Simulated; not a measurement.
**CoN: reading a single point**

```yaml
crystal:
  lattice:
    - [2.02148, 4.04296, 2.02148]
    - [2.02148, 0.00000, 2.02148]
    - [-2.02148, 0.00000, 2.02148]
  atoms:
    - { symbol: Co, position: [0.00000, 0.00000, 0.00000] }
    - { symbol: Co, position: [0.50000, 0.00000, 0.50000] }
    - { symbol: N, position: [0.00000, 0.50000, 0.50000] }
    - { symbol: N, position: [0.50000, 0.50000, 0.00000] }
```

Level: r2SCAN, collinear spin; 500 eV; 8×8×8 Γ-centred mesh; cold occupations (width 0.2447 eV); the program, fixed geometry.

The state carries no moments; the state need not be the lowest.

Question: Which element gives electrons and which takes them?

Answer: Bader charges in e: Co +1.21, N -1.21. In the mean Co gives up most and N takes most.

Question: What does the stress say?

Answer: The pressure is -15.2 GPa (compression positive), so with the atoms held at these fractions the cell would first shrink.

Question: Describe some of the short contacts.

Answer: Co–N at 2.02 Å: least valence density 0.59 e/Å³ and ELF 0.16 there. These are pseudo-fields; inside the PAW spheres they differ from the all-electron ones.

Question: Is there a gap?

Answer: It is a metal, with about 3.8 states/eV a cell as the mean within 0.25 eV of the Fermi level, mostly Co d (69 %) and N p (28 %).

Origin: a known structure type with other elements, at an estimated volume, so it need not be a known compound. Caveats: the k mesh is coarse if the cell is a metal; wide smearing; atoms or cell far from equilibrium.

Run time: the run behind this (4 atoms in its input) needed 6.5 min (wall time) on one thread (processor not recorded). The program was a development build.
